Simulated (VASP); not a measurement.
Set up this calculation in VASP 6.6.1, as the native input.

| Item | Value |
| --- | --- |
| Task | single point |
| Functional | LDA |
| Potentials or basis | VASP PAW LDA potentials, release 64 (Ti_sv, B) |
| Cutoff | 520 eV |
| k mesh | 14 × 14 × 14 |
| Occupations | gaussian, width 0.1 eV |
| Spin | no spin polarisation |
| Dipole correction | no |
| Further INCAR settings | ALGO = Fast; EDIFF = 1e-06; NBANDS = 23 |

The structure of TiB lies in POSCAR:

```
TiB
1.0
    1.6128020145     -4.1746916574      0.0000000000
    1.6128020145      4.1746916574      0.0000000000
    0.0000000000      0.0000000000      3.0096197853
Ti B
2 2
Direct
    0.8558872742      0.1441127258      0.7500000000
    0.1441127258      0.8558872742      0.2500000000
    0.5584616113      0.4415383887      0.7500000000
    0.4415383887      0.5584616113      0.2500000000
```

The cell was built by a generator and needn't be a form met in nature.

The cell isn't the ideal one: relaxed again under DFT LDA, scalar-relativistic, plane waves, PAW.

These files were run (other wordings do the same):

INCAR

```
SYSTEM = TiB
PREC = Accurate
ENCUT = 520
EDIFF = 1E-6
ISMEAR = 0
SIGMA = 0.1
LREAL = .False.
LASPH = .True.
NELM = 100
ALGO = Fast
ISIF = 2
LWAVE = .False.
LCHARG = .False.
NBANDS = 23
```

KPOINTS

```
Automatic mesh
0
Gamma
  14 14 14
  0 0 0
```

Potentials or basis: VASP PAW LDA potentials, release 64 (Ti_sv, B).

Command:

```bash
$ cat potpaw_LDA.64/Ti_sv/POTCAR potpaw_LDA.64/B/POTCAR > POTCAR
$ mpirun -np 1 vasp_std > vasp.out
```

It gave:

```json
{"Pressure": "0.4 GPa", "Largest force": "0.018 eV/Å", "Band gap on the k mesh": "none (metal or under the smearing width)"}
```

Run time: 13 min on 1 thread of Intel(R) Xeon(R) 6975P-C (Granite Rapids), on a shared host, peak memory 0.44 GiB.
